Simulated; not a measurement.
**Density of states of MnN**

```cif
data_structure
_symmetry_space_group_name_H-M 'Fm-3m'
_symmetry_Int_Tables_number 225
_cell_length_a 4.1067
_cell_length_b 4.1067
_cell_length_c 4.1067
_cell_angle_alpha 90.000
_cell_angle_beta 90.000
_cell_angle_gamma 90.000
_cell_volume 69.26
loop_
_atom_site_label
_atom_site_type_symbol
_atom_site_symmetry_multiplicity
_atom_site_Wyckoff_symbol
_atom_site_fract_x
_atom_site_fract_y
_atom_site_fract_z
_atom_site_occupancy
Mn1 Mn 4 a 0.00000 0.00000 0.00000 1
N1 N 4 b 0.50000 0.00000 0.00000 1
```

The runs use the primitive cell with vectors (0.000, 2.053, 2.053), (2.053, 0.000, 2.053), (2.053, 2.053, 0.000) Å, to which the k mesh refers.

The cell was built from the rocksalt type and relaxed in the same program, and has space group Fm-3m; it needn't be a known or the stable phase.

The magnetic state is the one reached from the start moments; no search over orders was made, so it needn't be the ground state.

Computed with an electronic-structure code, DFT, PBE, all-electron LAPW, scalar-relativistic.

The runs use a Γ-centred 14×14×14 k mesh, Fermi–Dirac smearing of 0.05 eV, basis error target 0.25 meV/atom, spin-polarised from start moments Mn1 4 μB, ending with a cell moment of 2.82 μB.

States per eV and cell, averaged over 0.6 eV, from -8.8 to 6.6 eV, with energies (bin centres) from the Fermi level; empty bins are left out. The partial columns, the largest 3 alone, are projections on Löwdin-orthogonalised atomic shells (those that the program's projection atoms carry: the occupied ones and, for some elements, an empty d or f shell; other empty shells have no column), summed over atoms of an element and both spins. Weights on diffuse s and p shells depend on that basis and aren't pure angular character.

| E (eV) | spin-up | spin-down | Mn 3d | N 2p | N 2s |
| --- | --- | --- | --- | --- | --- |
| -8.6 | 0.13 | 0.00 | 0.04 | 0.08 | 0.00 |
| -8.0 | 0.35 | 0.13 | 0.12 | 0.28 | 0.01 |
| -7.4 | 0.67 | 0.35 | 0.24 | 0.65 | 0.02 |
| -6.8 | 0.39 | 0.78 | 0.22 | 0.84 | 0.02 |
| -6.2 | 1.07 | 0.26 | 0.53 | 0.75 | 0.02 |
| -5.6 | 1.30 | 0.66 | 0.82 | 1.08 | 0.01 |
| -5.0 | 0.63 | 1.32 | 0.80 | 1.11 | 0.01 |
| -4.4 | 0.34 | 0.76 | 0.42 | 0.66 | 0.01 |
| -3.8 | 0.17 | 0.48 | 0.23 | 0.40 | 0.00 |
| -3.2 | 0.45 | 0.19 | 0.40 | 0.22 | 0.00 |
| -2.6 | 0.86 | 0.07 | 0.78 | 0.13 | 0.01 |
| -2.0 | 1.90 | 0.07 | 1.84 | 0.10 | 0.01 |
| -1.4 | 1.21 | 0.14 | 1.01 | 0.30 | 0.01 |
| -0.8 | 0.78 | 0.31 | 0.75 | 0.30 | 0.01 |
| -0.2 | 0.52 | 0.58 | 0.84 | 0.19 | 0.04 |
| 0.4 | 0.64 | 1.06 | 1.37 | 0.24 | 0.06 |
| 1.0 | 0.59 | 1.62 | 1.82 | 0.30 | 0.05 |
| 1.6 | 0.53 | 1.88 | 1.88 | 0.45 | 0.04 |
| 2.2 | 0.48 | 0.79 | 0.81 | 0.37 | 0.06 |
| 2.8 | 0.33 | 0.73 | 0.64 | 0.34 | 0.05 |
| 3.4 | 0.00 | 0.58 | 0.36 | 0.18 | 0.02 |
| 4.0 | 0.00 | 0.51 | 0.30 | 0.19 | 0.01 |
| 4.6 | 0.00 | 0.08 | 0.05 | 0.03 | 0.00 |
| 5.8 | 0.00 | 0.00 | 0.00 | 0.00 | 0.00 |
| 6.4 | 0.03 | 0.01 | 0.00 | 0.00 | 0.01 |

Question: Which of the resolved shells contributes most within 0.3 eV of the Fermi level?

Answer: Mn 3d, with 78 % of all states there; N 2p follows with 16 %.

Question: Where is the centre of the filled Mn 3d states between -14 eV and the top of the filled states?

Answer: -3.12 eV from the Fermi level.

The run behind this (2 atoms in its input) took 27 s (wall time) on one thread (processor not recorded). Command: `dft run input.yaml --threads 1 --pin off --max-ram 3072MiB --backend cpu --events-out ev --progress --plain --runs-dir out`. The program was a development build.
